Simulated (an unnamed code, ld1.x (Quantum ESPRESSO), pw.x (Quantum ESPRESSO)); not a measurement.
**Equation-of-state test of one PAW potential (Mg)**

ld1.x (Quantum ESPRESSO) 7.5 input, shortened:

```
 &input
   title='Mg', zed=12., rel=1, dft='PBE', iswitch=3,
   config='[Ne] 3s2 3p0 3d-2'
 /
 &inputp
   pseudotype=3, lpaw=.true., tm=.true., lloc=-2, rcloc=1.80,
   nlcc=.true., new_core_ps=.true.,
   which_augfun='PSQ', rmatch_augfun_nc=.true.
 /
6
3S  1  0   2.00   0.00  2.00  2.35  0.0
3S  1  0   0.00   1.85  2.00  2.35  0.0
3P  2  1   0.00   0.00  3.00  4.00  0.0
3P  2  1   0.00   1.95  3.00  4.00  0.0
3D  3  2  -2.00  -0.05  2.55  3.25  0.0
3D  3  2  -2.00   1.35  2.55  3.25  0.0
 &test
   configts(1)='3s2 3p0'
 /
```

Atomic tests: cutoffs needed: 6 Ry and 6 Ry (the cutoffs (Ry, on a coarse ladder) from which the occupation-weighted sum of valence levels, in a spherical-Bessel basis at the reference potential, stays within 10 and 1 mRy of its value at 400 Ry); ghost test: no extra level below or beside the all-electron valence levels (s, p, d, f tested) (spherical-Bessel basis up to 400 Ry, 20 bohr box); configuration tests: test run stopped at test 4 of 5 (negative rho).

Crystal test: bcc Mg in pw.x 7.5, no spin, 13³ k-points, Fermi–Dirac smearing 0.01 Ry, cutoffs 40/320 Ry. The reference is all-electron LAPW (unnamed code) with the same functional, mesh and smearing; V0 and B0 come from Birch–Murnaghan fits to the pressures at five volumes. Errors are pseudo minus all-electron; Δ is the rms difference of the E(V) curves that follow from these fits, minima aligned, over ±6 % about the mean V0. Mesh and smearing are coarse, so the numbers serve the comparison and aren't converged zero-temperature values; the lattice is a test structure that the element need not adopt.

All-electron: a0 = 3.583 Å (V0 = 22.99 Å³/atom), B0 = 34.7 GPa.

Problem. How far does the potential miss the all-electron equation of state?

Solution. mean pressure error (GPa): -0.28; a0 (Å): 3.573; a0 error (%): -0.27; B0 error (%): +8.8; Δ (meV/atom): 1.4. The largest radius (4.00 bohr) exceeds half the bond length (2.93 bohr), so the spheres overlap, which is one possible source of error among others. Atomic configuration tests: test run stopped at test 4 of 5 (negative rho).

```csv
V (Å³/atom),P all-electron (GPa),P pseudo (GPa)
21.727,2.20,2.03
22.298,1.13,0.90
22.870,0.19,-0.10
23.442,-0.65,-0.97
24.014,-1.38,-1.74
```

Problem. At the middle volume, how do free energy and pressure move when the wave cutoff is lowered (ecutrho held at 320 Ry)?

Solution.

```json
{"cutoff (Ry)": "18", "shift of F (meV/atom)": "+0.4", "shift of P (GPa)": "+0.00"}
{"cutoff (Ry)": "24", "shift of F (meV/atom)": "+0.2", "shift of P (GPa)": "+0.00"}
{"cutoff (Ry)": "32", "shift of F (meV/atom)": "+0.1", "shift of P (GPa)": "+0.00"}
```

Input at the middle volume:

```
&control
  calculation='scf', prefix='x', pseudo_dir='./', outdir='./tmp', tstress=.true., disk_io='none'
/
&system
  ibrav=0, nat=1, ntyp=1, ecutwfc=40, ecutrho=320, nbnd=8,
  occupations='smearing', smearing='fd', degauss=0.01
/
&electrons
  conv_thr=1e-09, mixing_beta=0.4, electron_maxstep=70
/
ATOMIC_SPECIES
Mg 1.0 Mg.UPF
CELL_PARAMETERS angstrom
  -1.78814222 1.78814222 1.78814222
  1.78814222 -1.78814222 1.78814222
  1.78814222 1.78814222 -1.78814222
ATOMIC_POSITIONS crystal
Mg 0.0000 0.0000 0.0000
K_POINTS automatic
13 13 13 0 0 0
```

```bash
pw.x < Mg.scf.in > Mg.scf.out
```

Lines of the output:

```
Message from routine setup:
     using ibrav=0 with symmetry is DISCOURAGED, use correct ibrav instead
     lattice parameter (alat)  =       5.8528  a.u.
     unit-cell volume          =     154.3344 (a.u.)^3
     number of electrons       =         2.00
     number of Kohn-Sham states=            8
     kinetic-energy cutoff     =      40.0000  Ry
     charge density cutoff     =     320.0000  Ry
     scf convergence threshold =      1.0E-09
     Exchange-correlation= SLA  PW   PBX  PBC
     number of k points=    84  Fermi-Dirac smearing, width (Ry)=  0.0100
     iteration #  1     ecut=    40.00 Ry     beta= 0.40
     total energy              =     -33.61964280 Ry
     estimated scf accuracy    <       0.00380498 Ry
     iteration #  2     ecut=    40.00 Ry     beta= 0.40
     total energy              =     -33.61954362 Ry
     estimated scf accuracy    <       0.00136419 Ry
     iteration #  3     ecut=    40.00 Ry     beta= 0.40
     total energy              =     -33.61955168 Ry
     estimated scf accuracy    <       0.00000012 Ry
     iteration #  4     ecut=    40.00 Ry     beta= 0.40
     total energy              =     -33.61955183 Ry
     estimated scf accuracy    <       0.00000027 Ry
     iteration #  5     ecut=    40.00 Ry     beta= 0.40
     total energy              =     -33.61955183 Ry
     estimated scf accuracy    <          2.5E-09 Ry
     iteration #  6     ecut=    40.00 Ry     beta= 0.40
     the Fermi energy is     3.6753 ev
!    total energy              =     -33.61955183 Ry
     estimated scf accuracy    <          9.9E-11 Ry
     smearing contrib. (-TS)   =      -0.00214913 Ry
     convergence has been achieved in   6 iterations
          total   stress  (Ry/bohr**3)                   (kbar)     P=       -1.01
     Message from routine punch:
     Nothing written, as per user request (disk_io='none')
```

The run at the middle volume (84 k-points, 6 iterations) took about 12 s on one core of a shared host (Intel(R) Xeon(R) Processor @ 2.60GHz, 24 threads, 32 GiB, load 11).
